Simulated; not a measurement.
All numbers below come from an electronic-structure code, DFT PBE, scalar-relativistic, plane waves, PAW. The screen uses 420 eV, coarse Γ-centred meshes (up to 0.6 Å⁻¹ on the start cell), Gaussian smearing of 0.15 eV, tolerances of 0.08 eV/Å and 0.8 GPa and 16 steps at most, with the symmetry of each start kept. No spin polarisation. Energies are free energies per atom, good to about 0.1 eV/atom between metallic cells, end volumes are rough, and groups of ends are read at 0.1 Å.

The elements of Rb3Sc2N3 can be put on the sites of a database cell of Ti3In3Rh2 (P-62m (No. 189)) in more than one way. Two unrelaxed cells with guessed sizes:

First order: Rb on the Ti sites, N on the In sites and Sc on the Rh sites.

```
Rb Sc N
1.0
     8.02516    0.00000    0.00000
    -4.01258    6.95000    0.00000
     0.00000    0.00000    3.38814
Rb Sc N
3 2 3
Direct
  0.41893 0.00000 0.50000
  0.58107 0.58107 0.50000
  0.00000 0.41893 0.50000
  0.33333 0.66667 0.00000
  0.66667 0.33333 0.00000
  0.76327 0.00000 0.00000
  0.23673 0.23673 0.00000
  0.00000 0.76327 0.00000
```

Second order: N on the Ti sites, Rb on the In sites and Sc on the Rh sites.

```
Rb Sc N
1.0
     8.02516    0.00000    0.00000
    -4.01258    6.95000    0.00000
     0.00000    0.00000    3.38814
Rb Sc N
3 2 3
Direct
  0.76327 0.00000 0.00000
  0.23673 0.23673 0.00000
  0.00000 0.76327 0.00000
  0.33333 0.66667 0.00000
  0.66667 0.33333 0.00000
  0.41893 0.00000 0.50000
  0.58107 0.58107 0.50000
  0.00000 0.41893 0.50000
```

Q: Which order of the elements ends lower, and by how much?

A: The first ends lower, by about 0.67 eV/atom. Both keep their space group. The first ends at 25.0 Å³/atom with a = 7.084 Å, c = 4.608 Å. Around Rb lie 2 N at 3.01 Å, 2 Rb at 3.36 Å, 4 Sc at 3.47 Å and 4 N at 3.63 Å; Sc is surrounded by 3 N at 2.07 Å and 6 Rb at 3.47 Å; N is surrounded by 2 Sc at 2.07 Å, 2 Rb at 3.01 Å, 4 N at 3.59 Å and 4 Rb at 3.63 Å. The second ends at 16.6 Å³/atom with a = 7.056 Å, c = 3.084 Å. Around Rb lie 2 N at 2.70 Å, 2 Sc at 2.75 Å, 2 Rb at 2.91 Å, 2 Rb at 3.08 Å, 4 N at 3.15 Å and 4 Sc at 4.13 Å; around Sc lie 6 N at 2.58 Å, 3 Rb at 2.75 Å, 2 Sc at 3.08 Å, 3 Sc at 4.07 Å and 6 Rb at 4.13 Å; around N lie 4 Sc at 2.58 Å, 2 Rb at 2.70 Å, 2 N at 3.08 Å and 4 Rb at 3.15 Å.

Both are trial structures, held by their symmetry.

Timing: of two of the runs behind this (PBE cell relaxation; inputs of 8 atoms), the shorter took 50 s of wall time and the longer 2.1 min, on one thread of Arm Neoverse N1. Launch command: `dft run input.yaml --threads 1 --pin off --max-ram 2560MiB --backend cpu --events-out ev --progress --plain --runs-dir out`. The hosts were shared, so the times are rough. The program was a development build.
